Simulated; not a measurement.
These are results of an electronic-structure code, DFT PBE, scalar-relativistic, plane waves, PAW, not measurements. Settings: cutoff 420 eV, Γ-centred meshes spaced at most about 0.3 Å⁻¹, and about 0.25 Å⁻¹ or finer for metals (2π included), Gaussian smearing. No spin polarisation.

Temperature and zero-point effects are left out.

**Question.** Which of these relaxed structures of Cu₃Mo₂ is the lowest in energy?
A.

```xyz
5
Lattice="-1.5849 1.5849 6.9346 1.5849 -1.5849 6.9346 1.5849 1.5849 -6.9346" Properties=species:S:1:pos:R:3 pbc="T T T"
Cu    0.0000    0.0000    8.1762
Cu    0.0000    0.0000    0.0000
Cu    0.0000    0.0000    5.6929
Mo    0.0000    0.0000    2.8120
Mo    0.0000    0.0000   11.0571
```

B.

```xyz
10
Lattice="2.7017 0.0000 0.0000 -1.3509 2.3398 0.0000 0.0000 0.0000 21.9846" Properties=species:S:1:pos:R:3 pbc="T T T"
Cu    0.0000    0.0000   18.9697
Cu    0.0000    1.5598   16.9446
Cu    0.0000    1.5598    1.0021
Cu    0.0000    0.0000    3.0149
Cu    1.3509    0.7799    5.0401
Cu    1.3509    0.7799   20.9826
Mo    0.0000    1.5598    7.2865
Mo    1.3509    0.7799    9.7566
Mo    0.0000    1.5598   12.2280
Mo    1.3509    0.7799   14.6981
```

C.

```xyz
10
Lattice="1.5955 -2.0988 0.0000 1.5955 2.0988 0.0000 0.0000 0.0000 20.5492" Properties=species:S:1:pos:R:3 pbc="T T T"
Cu    1.5955    1.0494    0.9426
Cu    1.5955   -1.0494    2.8300
Cu    1.5955    1.0494    4.7339
Cu    1.5955   -1.0494   19.6066
Cu    1.5955   -1.0494   15.8153
Cu    1.5955    1.0494   17.7193
Mo    1.5955    1.0494    9.1273
Mo    1.5955   -1.0494    6.8545
Mo    1.5955   -1.0494   11.4220
Mo    1.5955    1.0494   13.6947
```

**Answer.** C. The next of these, B, lies 118 meV/atom higher. Forms: C Cmme; B P-3m1; A I4/mmm. Counting all near atoms (those within 1.25 times the shortest distance at each site; a plus sign parts nearer from farther groups; a slash parts the counts of unlike sites): C has Cu 12, Mo 14/8+6; B has Cu 12, Mo 12; A has Cu 10/10+4, Mo 10+4. All come from invented guesses. Even the lowest of the cells shown lies +0.11 eV/atom against the elements.

The k mesh leaves some 4 meV/atom of noise in the energy of each metallic cell. Cells relaxed within their symmetry can be saddle points. Some candidate types were left out of the draw beforehand, so a known form may be missing.
